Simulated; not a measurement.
Computed with DFT PBE, scalar-relativistic, plane waves, PAW. All cells share a 420 eV cutoff and Γ-centred k meshes spaced at most about 0.3 Å⁻¹ (about 0.25 or finer for metals, 2π included). No spin polarisation.

Temperature and zero-point effects are left out.

Task: Order these relaxed structures of Al4VN2 by energy, lowest first, with the energy over the lowest of them.
A.

```
Al V N
1.0
     2.87499    0.00000    0.00000
    -1.43749    2.48981    0.00000
     0.00000    0.00000   11.80464
Al V N
4 1 2
Direct
  0.66667 0.33333 0.20452
  0.33333 0.66667 0.79548
  0.33333 0.66667 0.40326
  0.66667 0.33333 0.59674
  0.00000 0.00000 0.00000
  0.66667 0.33333 0.88671
  0.33333 0.66667 0.11329
```

B.

```
Al V N
1.0
     1.43785    0.83015   11.67033
    -1.43785    0.83015   11.67033
     0.00000   -1.66029   11.67033
Al V N
4 1 2
Direct
  0.90221 0.90221 0.90221
  0.09779 0.09779 0.09779
  0.63413 0.63413 0.63413
  0.36587 0.36587 0.36587
  0.50000 0.50000 0.50000
  0.79505 0.79505 0.79505
  0.20495 0.20495 0.20495
```

C.

```
Al V N
1.0
    -1.39818    1.39818   10.59034
     1.39818   -1.39818   10.59034
     1.39818    1.39818  -10.59034
Al V N
4 1 2
Direct
  0.40850 0.40850 0.00000
  0.79728 0.79728 0.00000
  0.59150 0.59150 0.00000
  0.20272 0.20272 0.00000
  0.00000 0.00000 0.00000
  0.89453 0.89453 0.00000
  0.10547 0.10547 0.00000
```

Result: B (0 meV/atom), A (56 meV/atom), C (153 meV/atom). Forms: B R-3m; A P-3m1; C I4/mmm. Counting Al or V atoms around N (for each partner element, those within 1.25 times its shortest distance or 1.15 times the sum of covalent radii, where it is the nearest in units of that sum or under 1.3): B has N 6; A has N 6; C has N 6. Origin: A and C, invented; B, invented, then shaken at random and relaxed again. The lowest form computed isn't among them: it has space group P-3m1 (No. 164), 13.4 Å³/atom and lies 18 meV/atom below the best shown.

A magnetic state wasn't ruled out in cells without spin, among them R-3m, P-3m1, I4/mmm. Cells relaxed within their symmetry can be saddle points. Some structure types and database cells were kept out of the candidates from the start, so a known form may be missing.
